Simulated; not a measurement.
All numbers below come from DFT PBE, scalar-relativistic, plane waves, PAW. Settings: cutoff 420 eV, Γ-centred meshes spaced at most about 0.3 Å⁻¹, and about 0.25 Å⁻¹ or finer for metals (2π included), Gaussian smearing. Collinear spin in cells that started with moments and kept them past the coarse steps, no spin elsewhere.

These are static total energies at zero pressure.

Two relaxed structures of HfNbF3:

1. (site moments Hf 0.3; Nb 3.0 μB)

```
Hf Nb F
1.0
     4.33667    0.00000    0.00000
     0.00000    4.33667    0.00000
     0.00000    0.00000    4.33667
Hf Nb F
1 1 3
Cartesian
  0.0000 0.0000 0.0000
  2.1683 2.1683 2.1683
  2.1683 0.0000 0.0000
  0.0000 2.1683 0.0000
  0.0000 0.0000 2.1683
```

2. (no spin)

```
Hf Nb F
1.0
     2.95201    0.00000    0.00000
     0.00000    3.77080    3.33858
     0.00000   -3.77080    3.33858
Hf Nb F
1 1 3
Direct
  0.50000 0.27459 0.27459
  0.00000 0.91604 0.91604
  0.50000 0.62575 0.05047
  0.50000 0.05047 0.62575
  0.00000 0.52616 0.52616
```

**Question.** Which would you expect to be lower, and how large is the difference?

**Answer.** Cell 2 is lower, by 0.82 eV/atom. Cell 1 has the cubic perovskite type, space group Pm-3m (No. 221), 16.3 Å³/atom and no gap on its mesh; cell 2 has space group Amm2 (No. 38), 14.9 Å³/atom and a gap of 0.35 eV. Counting F atoms around Hf and Nb (those within 1.25 times the shortest such distance or 1.15 times the sum of covalent radii, 1.27 where that leaves under three; a plus sign parts nearer from farther groups; the shortest distance is added where it exceeds 1.18 times the sum of covalent radii), cell 1 has Hf 6, Nb 12 from 3.1 Å and cell 2 has Hf 4, Nb 4+1. Their magnetic states differ too. The denser one is the lower, and pressure would at first widen the difference. Both come from invented guesses.

These runs have no spin–orbit coupling, which can matter for Hf. Kohn–Sham gaps at this level usually fall short of measured ones. A magnetic state wasn't ruled out in cells without spin, among them Amm2. The magnetic state reached may not be the lowest. Cells relaxed within their symmetry can be saddle points. Some types were kept out of the candidates beforehand, so the set may lack a known form.

Cost: of two of the runs behind this (PBE cell relaxation; inputs of 5 atoms), the shorter took 3.1 min of wall time and the longer 7.6 min, on one thread of Intel Xeon at 2.5 GHz (Skylake/Cascade Lake). Launch command: `dft run input.yaml --threads 1 --pin off --max-ram 2560MiB --backend cpu --events-out ev --progress --plain --runs-dir out`. The hosts were shared with other jobs. The program was a development build.
